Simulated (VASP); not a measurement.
From VASP inputs to the unnamed code: CsCl (strained zincblende)

INCAR

```
EDIFF = 1E-7
ISMEAR = -1
LREAL = .FALSE.
SIGMA = 0.02
GGA = PE
LWAVE = .FALSE.
PREC = Accurate
NSW = 0
LASPH = .TRUE.
IBRION = -1
NELM = 120
LCHARG = .FALSE.
NBANDS = 15
ENCUT = 520
ISIF = 2
```

KPOINTS

```
KPOINTS created by Atomic Simulation Environment
0
Gamma
6 6 6
0 0 0
```

KPOINTS_OPT

```
special points
7
Reciprocal
0.0000000000 0.0000000000 0.0000000000 1
-0.5000000000 -0.5000000000 0.0000000000 1
-0.3750000000 -0.3750000000 0.2500000000 1
-0.3750000000 0.0000000000 0.3750000000 1
0.0000000000 0.0000000000 0.5000000000 1
-0.5000000000 -0.2500000000 0.2500000000 1
0.3541670000 -0.5000000000 -0.1458330000 1
```

POSCAR

```
Cs Cl
 1.0000000000000000
     0.0000000000000000    3.9056403016000001    3.9056403016000001
     4.0228095107000001    0.0000000000000000    3.9056403016000001
     4.0228095107000001    3.9056403016000001    0.0000000000000000
 Cs  Cl
   1   1
Cartesian
  0.0000000000000000  0.0000000000000000  0.0000000000000000
  2.0114047553500001  1.9528201507999998  1.9528201507999998
```

VASP ran with the recommended PBE PAW datasets (16 valence electrons in the cell).

Write an unnamed-code input for this cell and level of theory.



```yaml
crystal:
  lattice:
    - [0.0, 3.9056403016, 3.9056403016]
    - [4.0228095107, 0.0, 3.9056403016]
    - [4.0228095107, 3.9056403016, 0.0]
  atoms:
    - { symbol: Cs, position: [0.0, 0.0, 0.0] }
    - { symbol: Cl, position: [0.25, 0.25, 0.25] }
kpoints:
  mp_grid: { grid: [6, 6, 6] }
  band_path:
    path:
      - [0.0, 0.0, 0.0]
      - [-0.5, -0.5, 0.0]
      - [-0.375, -0.375, 0.25]
      - [-0.375, 0.0, 0.375]
      - [0.0, 0.0, 0.5]
      - [-0.5, -0.25, 0.25]
      - [0.354167, -0.5, -0.145833]
    npoints: 1
hamiltonian:
  xc: pbe
scf:
  occupations: { method: fermi_dirac, width: 0.02 }
  n_extra_bands: 4
output:
  forces: true
  stress: true
  eigenvalues: true
  write_density: true
  write_potential: true
  elf: true
  volumetric_format: npy
```

Other inputs would serve too.

|  | VASP | unnamed code |
| --- | --- | --- |
| gap between bands v and c | 4.28 eV | 4.28 eV |
| least direct gap | 4.49 eV | 4.49 eV |
| pressure | -0.2 GPa | -0.2 GPa |

Datasets and cutoffs are each program's own. VASP's cell holds 16 valence electrons and the unnamed code's 16. The unnamed code's stress includes a Pulay correction; VASP's doesn't.

The PBE single point behind this (2 atoms in its input) needed 62 s on one MPI rank of Intel Xeon Platinum 8488C. Launch command: `mpirun -np 1 vasp_std`. The host was shared, so the time is rough.
